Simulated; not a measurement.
# TaN/SiC/TaN: conductance against the thickness of the layer, part 3 of 6

Aim: the conductance of TaN/SiC/TaN junctions as the barrier thickens. Both electrodes are TaN rock salt(111); the barrier is SiC wurtzite(0001) (whole bilayers). In the first transport cell, after relaxation, the nearest pair of electrode and barrier is Ta–C at 2.16 Å, along the normal, at the lower face and Ta–C at 2.63 Å, along the normal, at the upper one. All share a net of side 3.125 Å, which strains the lower electrode by +0.0 % and the barrier by +1.1 %, against typed lattice constants near PBE's. The first steps treat the bulk electrodes alone.

PBE DFT, plane waves, PAW files (the session's first sound run).

So far. Step 3 (Relaxation): The largest force component on a free atom ends at 0.0094 eV/Å. The work functions of the outer faces are 5.68 and 5.23 eV.

### Step 4. The open system: T(E)

This step: PBE DFT, plane waves, PAW files; ballistic transmission by layer matching between semi-infinite leads.

System of this step: TaN/SiC/TaN. The cell holds 38 atoms: 16 Ta, 14 N, 4 C and 4 Si. Cell: a = 3.125 Å, b = 3.125 Å, c = 62.042 Å, α = 90.0°, β = 90.0°, γ = 120.0°. Regions: left electrode, 15 atoms (8 Ta and 7 N); barrier, 8 atoms (4 C and 4 Si); right electrode, 15 atoms (8 Ta and 7 N). Vacuum lies along c.

The relaxed core is set between ideal electrode layers (this cell holds 8 atomic planes between the electrodes; where that differs from the relaxed slab, whole periods were copied in or cut out without a new relaxation), which the solver continues as semi-infinite leads. A wide energy window on a coarse mesh (12×12) shows where the Fermi level lies against the barrier's bands; the projected density of states shows how far the metals' states reach in.

input.yaml reads:

```yaml
crystal:
  lattice:
    - [3.125, 0.0, 0.0]
    - [-1.5625, 2.7063293868, 0.0]
    - [0.0, 0.0, 62.0424722372]
  atoms:
    - { symbol: Ta, position: [0.33333333, 0.66666667, 0.112825936] }
    - { symbol: "N", position: [0.66666667, 0.33333333, 0.1333450335] }
    - { symbol: Ta, position: [0.0, 0.0, 0.1538641311] }
    - { symbol: "N", position: [0.33333333, 0.66666667, 0.1743832287] }
    - { symbol: Ta, position: [0.66666667, 0.33333333, 0.1949023262] }
    - { symbol: "N", position: [0.0, 0.0, 0.2154214238] }
    - { symbol: Ta, position: [0.33333333, 0.66666667, 0.2359405214] }
    - { symbol: "N", position: [0.66666667, 0.33333333, 0.256459619] }
    - { symbol: Ta, position: [0.0, 0.0, 0.2769787165] }
    - { symbol: "N", position: [0.33333333, 0.66666667, 0.2974978141] }
    - { symbol: Ta, position: [0.66666667, 0.33333333, 0.3180169117] }
    - { symbol: "N", position: [0.0, 0.0, 0.3385360092] }
    - { symbol: Ta, position: [0.33333333, 0.66666667, 0.3590551068] }
    - { symbol: "N", position: [0.66666667, 0.33333333, 0.3795742044] }
    - { symbol: Ta, position: [0.0, 0.0, 0.4009700714] }
    - { symbol: C, position: [0.0, 0.0, 0.4358038186] }
    - { symbol: Si, position: [0.33333333, 0.66666667, 0.4443967555] }
    - { symbol: C, position: [0.33333333, 0.66666667, 0.4761666898] }
    - { symbol: Si, position: [0.0, 0.0, 0.4852856055] }
    - { symbol: C, position: [0.0, 0.0, 0.5168713403] }
    - { symbol: Si, position: [0.33333333, 0.66666667, 0.5259893873] }
    - { symbol: C, position: [0.33333333, 0.66666667, 0.5575083437] }
    - { symbol: Si, position: [0.0, 0.0, 0.5670138363] }
    - { symbol: Ta, position: [0.33333333, 0.66666667, 0.5999718674] }
    - { symbol: "N", position: [0.66666667, 0.33333333, 0.6204257956] }
    - { symbol: Ta, position: [0.0, 0.0, 0.6409448932] }
    - { symbol: "N", position: [0.33333333, 0.66666667, 0.6614639908] }
    - { symbol: Ta, position: [0.66666667, 0.33333333, 0.6819830883] }
    - { symbol: "N", position: [0.0, 0.0, 0.7025021859] }
    - { symbol: Ta, position: [0.33333333, 0.66666667, 0.7230212835] }
    - { symbol: "N", position: [0.66666667, 0.33333333, 0.743540381] }
    - { symbol: Ta, position: [0.0, 0.0, 0.7640594786] }
    - { symbol: "N", position: [0.33333333, 0.66666667, 0.7845785762] }
    - { symbol: Ta, position: [0.66666667, 0.33333333, 0.8050976738] }
    - { symbol: "N", position: [0.0, 0.0, 0.8256167713] }
    - { symbol: Ta, position: [0.33333333, 0.66666667, 0.8461358689] }
    - { symbol: "N", position: [0.66666667, 0.33333333, 0.8666549665] }
    - { symbol: Ta, position: [0.0, 0.0, 0.887174064] }
kpoints:
  mp_grid: { grid: [12, 12, 1] }
scf:
  occupations: { method: fermi_dirac, width: 0.1 }
  max_iter: 150
hamiltonian:
  xc: pbe
output:
  transmission:
    kmesh: [12, 12]
    e_range: [-2.5, 2.5]
    de: 0.1
    leads: [[6, 8], [30, 32]]
  dos: { projected: true, e_range: [-6, 5], de: 0.05 }
  write_potential: true
  write_density: true
  volumetric_format: npy
  elf: true
```

Run with:

```
$ dft run input.yaml --threads 4 --pin off --max-ram 12288MiB --backend cpu --events-out ev --progress --plain --runs-dir out
```

Numbers of over 12 decimals in the logs are rounded to 6 here.

The program printed:

```text
[...]
Crystal: 38 atoms, lattice volume = 524.711 Å³
Basis set: ecut = 420 eV, 10179 PW (Γ)
Bands: 193, of which v1, the nominal top of the filled ones, is band 155 counted from 1 (154 counted from 0)
Symmetry: 6 space group operations
[...]
k-points: 19 of 144 (time reversal used)
[...]
SCF iter   1: F=—  HF=-167861.111360 eV  |F-HF|=—  |Δ(HF+E_count)|=         —  Δρ=1.27e-2  dr2=8.67e1  ethr=1.77e-3  ⟨swp⟩=7.9  Hψ=17915  notcnv=0  defer=1
[...]
SCF iter  10: F=-167860.498452 eV  HF=-167860.498452 eV  |F-HF|=5.36e-9  |Δ(HF+E_count)|=   1.54e-9  Δρ=6.38e-7  dr2=6.27e-9  ethr=3.23e-11  ⟨swp⟩=14.1  Hψ=11188  notcnv=0
SCF 1 converged in 10 iterations: F = -167860.498452 eV  dr2 = 6.27e-9
[...]
transmission: 109 of 1083 steps passed
transmission: 219 of 1083 steps passed
[...]
transmission: 1083 of 1083 steps passed
WARN: The output density's exchange-correlation potential varies sharply where the density is thin. Do not read a vacuum level from v_tot or v_xc, or from such a field of the output density. On a cell that repeats whose density bears no net charge and no dipole along the vacuum's axis use v_es (v_loc + v_h of the components); under efield.dipole_correction with no amplitude use v_es + v_field, which holds any externa [...]
SCF converged after 10 iterations
Free energy (F): -167860.498452 eV
[...]
Internal energy: -167859.987477 eV  (E = F + TS)
E sigma→0 (E₀):  -167860.242965 eV
Entropy (-TS):   -0.510975 eV (-13.447 meV/atom)
Fermi energy:    14.396529 eV
[...]
--- Band table (eV; the first three rows and the last of 19) ---
  k-point 0: bands = [... 151 lower, 13.1645, 13.3177, 13.3177, 13.3579, 13.4035, 13.4035, 13.4497, 13.7261, ... 34 higher]
  k-point 1: bands = [... 151 lower, 13.2650, 13.3843, 13.4287, 13.5113, 13.5961, 13.6076, 13.7193, 13.7521, ... 34 higher]
  k-point 2: bands = [... 151 lower, 13.5349, 13.5746, 13.5942, 13.8228, 13.9171, 13.9834, 14.0602, 14.1195, ... 34 higher]
  k-point 18: bands = [... 151 lower, 14.1078, 14.1296, 14.1608, 14.3933, 14.5053, 14.5229, 14.8312, 14.8629, ... 34 higher]
--- Transmission ---
  basis      : 73 plane waves across, 57 finite elements along
  points     : 19, standing for a mesh of 12 x 12
  energies   : 51 from -2.500000 to 2.500000 eV about the Fermi level, 0.100000 eV apart; the leads are filled to 0.000000 eV, and channels, transmission and decay are at 0.000000 eV
  crystal 0  : Ta1N1, at the sites [6, 8], period 2.5461 Å, over 17.82 Å; its Hamiltonian steps by up to 21.6 meV
    offset         : up to 0.0000 Å between an atom of the period and one for which it stands
    channels       : 1.875000e0 a spin
    conductance    : none, the energies end too early or step too widely for 300 K: set another output.transmission.e_range or a lower de, or, where they end at an eighth of basis.ecutwfc, a higher one
    slowest decay  : 0.0249 /Å at (0.3333, 0.3333)
[...]
channels       : 1.875000e0 a spin
[...]
slowest decay  : 0.0240 /Å at (0.3333, 0.3333)
  junction   : crystal 0 to crystal 1, 17.06 to 44.73 Å
    transmission   : 4.165106e-2 a spin
[...]
```

Elapsed: 3.2 min, on 4 threads of Arm Neoverse V1, shared host; peak memory 3.5 GiB; 12 min of CPU time.

Numbers from this step:

- free energy: -167860.4985 eV
- Fermi energy: 14.40 eV
- level to which the leads are filled: 0 eV from the Fermi level
- transmission at the Fermi level (a spin, zone mean): 0.04165
- channels of the lower lead: 1.875
- channels of the upper lead: 1.875
- potential step in the lower lead: 21.6 meV
- potential step in the upper lead: 18.4 meV

One spin. The transmission, zone mean by energy, zero at the Fermi level:

| energy (eV) | transmission, zone mean |
| --- | --- |
| -2.50 | 0.0211 |
| -2.30 | 0.0474 |
| -2.20 | 0.0701 |
| -2.00 | 0.0354 |
| -1.80 | 0.0592 |
| -1.70 | 0.144 |
| -1.60 | 0.0353 |
| -1.50 | 0.0147 |
| -1.30 | 0.00851 |
| -1.10 | 0.00654 |
| -0.90 | 0.00445 |
| -0.80 | 0.00442 |
| -0.60 | 0.00804 |
| -0.40 | 0.0148 |
| -0.30 | 0.0157 |
| -0.10 | 0.0135 |
| 0.00 | 0.0417 |
| 0.10 | 0.0125 |
| 0.30 | 0.00649 |
| 0.40 | 0.00595 |
| 0.60 | 0.00542 |
| 0.80 | 0.00700 |
| 0.90 | 0.00646 |
| 1.10 | 0.00773 |
| 1.30 | 0.0111 |
| 1.50 | 0.0150 |
| 1.60 | 0.0158 |
| 1.80 | 0.0419 |
| 2.00 | 0.0529 |
| 2.20 | 0.0605 |
| 2.30 | 0.0920 |
| 2.50 | 0.148 |

One spin. Table of open channels, zone mean by energy, zero at the Fermi level:

| energy (eV) | lower lead | upper lead |
| --- | --- | --- |
| -2.50 | 0.812 | 0.812 |
| -2.30 | 0.938 | 0.938 |
| -2.00 | 1.12 | 1.12 |
| -1.80 | 1.25 | 1.25 |
| -1.50 | 1.33 | 1.33 |
| -1.30 | 1.38 | 1.38 |
| -1.10 | 1.46 | 1.46 |
| -0.80 | 1.58 | 1.58 |
| -0.60 | 1.58 | 1.58 |
| -0.40 | 1.88 | 1.88 |
| -0.10 | 1.88 | 1.88 |
| 0.00 | 1.88 | 1.88 |
| 0.10 | 1.89 | 1.92 |
| 0.40 | 1.85 | 1.76 |
| 0.60 | 2.01 | 2.01 |
| 0.80 | 2.22 | 2.22 |
| 1.10 | 2.39 | 2.39 |
| 1.30 | 2.60 | 2.60 |
| 1.50 | 2.94 | 2.90 |
| 1.80 | 3.15 | 3.10 |
| 2.00 | 3.31 | 3.27 |
| 2.30 | 2.54 | 2.54 |
| 2.50 | 2.5 | 2.5 |

Transmission over k1 and k2. At 0.0000 eV from the Fermi level.

Values, 12 rows by 12 columns:
```
0.002 0.031 0.008 0.003 0.003 0.008 0.031 0.002 0.606 0.019 0.019 0.606
0.109 0.008 0.016 0.003 0.000 0.003 0.016 0.008 0.109 0.019 0.000 0.019
0.017 0.003 0.003 0.008 0.003 0.003 0.008 0.003 0.003 0.017 0.019 0.019
0.109 0.003 0.000 0.003 0.010 0.004 0.010 0.003 0.000 0.003 0.109 0.606
0.002 0.008 0.003 0.003 0.004 0.008 0.008 0.004 0.003 0.003 0.008 0.002
0.000 0.031 0.016 0.008 0.010 0.008 0.017 0.008 0.010 0.008 0.016 0.031
0.002 0.002 0.008 0.003 0.003 0.004 0.008 0.008 0.004 0.003 0.003 0.008
0.109 0.606 0.109 0.003 0.000 0.003 0.010 0.004 0.010 0.003 0.000 0.003
0.017 0.019 0.019 0.017 0.003 0.003 0.008 0.003 0.003 0.008 0.003 0.003
0.109 0.019 0.000 0.019 0.109 0.008 0.016 0.003 0.000 0.003 0.016 0.008
0.002 0.606 0.019 0.019 0.606 0.002 0.031 0.008 0.003 0.003 0.008 0.031
0.000 0.002 0.109 0.017 0.109 0.002 0.000 0.002 0.109 0.017 0.109 0.002
```
Columns: k1 (b1) from -0.5 to 0.417; rows upwards: k2 (b2) from -0.5 to 0.417.

Open channels of the lower lead over k1 and k2. At 0.0000 eV from the Fermi level.

Ten even steps from '0' (0.00) to '9' (3.00):
```
336666333663
363636363606
666999966666
363999993633
366999999663
333999999933
336699999966
333639999936
666666999966
360636363636
336633366663
333633333633
```
Columns: k1 (b1) from -0.5 to 0.417; rows upwards: k2 (b2) from -0.5 to 0.417.

Projected DOS an atom over height of the atomic layer and energy from the Fermi level. Layers: Ta N Ta N Ta N Ta N Ta N Ta N Ta N Ta C Si C Si C Si C Si Ta N Ta N Ta N Ta N Ta N Ta N Ta N Ta; projections on atoms miss part of the total, and the computed bands can run out at the top of the range; a column is the mean of 3 neighbouring layers, the last of those left over.

Ten even steps from '0' (0.01 states/eV) to '9' (1.36 states/eV), each cell a mean:
```
7363701246465
9695601459596
8474500457476
7353500435355
6252400334345
4232300224234
4232500223233
5232400123236
5221300112126
4121300113125
3121220102113
3121330102123
2011351211112
2011232211011
1010143311010
0000133300000
0000043400000
0000033300000
0000033200000
1112132211211
2323322232323
4434511343435
```
Columns: height of the atomic layer (Å) from 8.27 to 54.4 (not evenly spaced); rows upwards: energy from the Fermi level (eV) from -6 to 2.55.

Valence density in the ca plane at fractional y = 0.000, with atoms of Ta and N and C and Si within 0.2 Å of it. It is the smooth field of the valence electrons, not physical close to the nuclei.

Ten even steps from '0' (0.1 e/Å³) to '9' (4.3 e/Å³), each cell a mean:
```
00000000123321000000000000000159993000001476
00000000011210000000000000000014631000000122
00000000000000000000000001000000000000010000
00000000000000000000000011111100000111111000
00000000000000000000000011101000000010111000
00001000001110000000000000000002210000000011
00000000112320000000000000000037962000001244
00000000124421000000000000000169894000001487
```
Columns run along c (16.0 Å, from fractional 0.45 to 0.71 of the cell), rows up along a (3.1 Å). Atoms in or near the plane, at fractional coordinates: Si at (0.49, 0.00), C at (0.52, 0.00), Si at (0.57, 0.00), Ta at (0.64, 0.00), N at (0.70, 0.00).

Electrostatic potential energy in the ca plane at fractional y = 0.000, with atoms of Ta and N and C and Si within 0.2 Å of it. With pseudopotentials it is smooth inside the atoms' cores, unlike the true potential.

Ten even steps from '0' (-53 eV) to '9' (15 eV), each cell a mean:
```
10278512799985102799999996200379999983138999
65689978999998656899999998644689999998789999
99999999899999999998778999888899987789998778
99999998889999999997668999999999876679997667
99999998889999999998778999999999987789998778
87899999999999878999889998766789998889998889
32489745899996324899999997411479999986469999
00268301699984002699999986100269999972028999
```
Columns run along c (16.0 Å, from fractional 0.48 to 0.74 of the cell; values clipped at the 3rd and 97th percentile), rows up along a (3.1 Å). Atoms in or near the plane, at fractional coordinates: Si at (0.49, 0.00), C at (0.52, 0.00), Si at (0.57, 0.00), Ta at (0.64, 0.00), N at (0.70, 0.00).

ELF in the ca plane at fractional y = 0.000, with atoms of Ta and N and C and Si within 0.2 Å of it. It is the smooth field of the valence electrons, not physical close to the nuclei.

Values, 5 rows by 16 columns, each cell a mean:
```
0.25 0.21 0.61 0.66 0.27 0.18 0.51 0.52 0.62 0.62 0.28 0.36 0.36 0.76 0.61 0.30
0.39 0.20 0.28 0.38 0.19 0.37 0.26 0.26 0.39 0.70 0.31 0.62 0.56 0.38 0.72 0.32
0.55 0.25 0.24 0.21 0.28 0.46 0.32 0.31 0.22 0.44 0.33 0.61 0.50 0.15 0.46 0.32
0.30 0.19 0.39 0.53 0.18 0.30 0.32 0.34 0.50 0.78 0.30 0.59 0.53 0.53 0.79 0.32
0.28 0.22 0.62 0.57 0.31 0.15 0.53 0.50 0.63 0.47 0.28 0.25 0.35 0.79 0.45 0.29
```
Columns run along c (16.0 Å, from fractional 0.29 to 0.55 of the cell), rows up along a (3.1 Å). Atoms in or near the plane, at fractional coordinates: N at (0.34, 0.00), Ta at (0.40, 0.00), C at (0.44, 0.00), Si at (0.49, 0.00), C at (0.52, 0.00).

At the Fermi level the transmission is 0.042, as a zone mean for one spin on this coarse mesh. At the Fermi level the layers of this cell's barrier hold from 0.014 to 0.095 states an eV and atom. In the worse lead the potential repeats within 22 meV, which the program lets pass.

[end of part 3 of 6]

[Logs are printed without paths, hosts, clocks, repeated set-up lines and the standing remarks that a program may print on its own settings, such as how far it seeks lower states.]

[Hosts, paths, dates, database ids (printed as entryN), source tags and the programs' standing remarks are cut or masked in the printed files.]
